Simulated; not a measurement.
Level of theory: DFT PBE, scalar-relativistic, plane waves, PAW. Settings: cutoff 420 eV, Γ-centred meshes spaced at most about 0.3 Å⁻¹ (2π included), Gaussian smearing. No spin polarisation.

All energies are static (0 K, no zero-point motion).

Problem. Which of these relaxed structures of Ga3BAs4 is the lowest in energy?
1.

```cif
data_structure
_symmetry_space_group_name_H-M 'P-4m2'
_symmetry_Int_Tables_number 115
_cell_length_a 3.8700
_cell_length_b 3.8700
_cell_length_c 11.2205
_cell_angle_alpha 90.000
_cell_angle_beta 90.000
_cell_angle_gamma 90.000
_cell_volume 168.05
loop_
_atom_site_label
_atom_site_type_symbol
_atom_site_symmetry_multiplicity
_atom_site_Wyckoff_symbol
_atom_site_fract_x
_atom_site_fract_y
_atom_site_fract_z
_atom_site_occupancy
Ga1 Ga 2 e 0.00000 0.00000 0.76558 1
Ga2 Ga 1 c 0.50000 0.50000 0.50000 1
B1 B 1 b 0.50000 0.50000 0.00000 1
As1 As 2 g 0.50000 0.00000 0.10007 1
As2 As 2 g 0.00000 0.50000 0.36698 1
```

2.

```cif
data_structure
_symmetry_space_group_name_H-M 'P-43m'
_symmetry_Int_Tables_number 215
_cell_length_a 5.5117
_cell_length_b 5.5117
_cell_length_c 5.5117
_cell_angle_alpha 90.000
_cell_angle_beta 90.000
_cell_angle_gamma 90.000
_cell_volume 167.44
loop_
_atom_site_label
_atom_site_type_symbol
_atom_site_symmetry_multiplicity
_atom_site_Wyckoff_symbol
_atom_site_fract_x
_atom_site_fract_y
_atom_site_fract_z
_atom_site_occupancy
Ga1 Ga 3 c 0.50000 0.00000 0.50000 1
B1 B 1 a 0.00000 0.00000 0.00000 1
As1 As 4 e 0.22767 0.77233 0.77233 1
```

Solution. 2. The other, cell 1, lies 23 meV/atom higher. Forms: cell 2 P-43m; cell 1 P-4m2. Counting As atoms around B and Ga (those within 1.25 times the shortest such distance or 1.15 times the sum of covalent radii): cell 2 has Ga 4, B 4; cell 1 has Ga 4, B 4. Both come from invented guesses. The lowest form computed isn't among them: it has Ga and B ordered on zinc blende sites, space group I-42m (No. 121), 20.8 Å³/atom and lies 41 meV/atom below the best shown.

Cells relaxed within their symmetry can be saddle points. Some candidate types were left out of the draw beforehand, so a known form may be missing.
